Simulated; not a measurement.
The system is TiP.

```
Ti P
1.0
     2.15385   -1.92905    0.00000
     2.15385    1.92905    0.00000
    -1.97811    0.00000    4.25611
Ti P
1 1
Direct
  0.00000 0.00000 0.00000
  0.00000 0.00000 0.50000
```

The cell was built by a generator and needn't be a form met in nature.

Program: an electronic-structure code. Alike in all runs: potentials or basis built-in PAW; no spin polarisation; cell as given; k mesh 5 × 5 × 3; cutoff (eV) 420; smearing fermi-dirac 0.05 eV; the mesh is coarse, so values aren't converged.

Problem. Order these runs on this cell by their pressure, lowest first.
A. level PBEsol0
B. level HF
C. level HSE03; points for each segment of the path 4
D. level B3LYP

Solution. A (-8.8 GPa), C (-4.9 GPa), D (-0.5 GPa), B (1.3 GPa).

Caveats: all runs use coarse meshes; the PAW data sets come from PBE, with cores solved anew for the run's functional, which leaves a small shift of forces and pressure; the thresholds are loose for stress.

Cost: 4 timed runs behind this (inputs of 2 atoms) took 9.5 to 28 s of wall time each, on one NVIDIA H100 GPU, with 2 threads of AMD EPYC 7R13 (Zen 3). The hosts were shared with other jobs. The program was a development build.
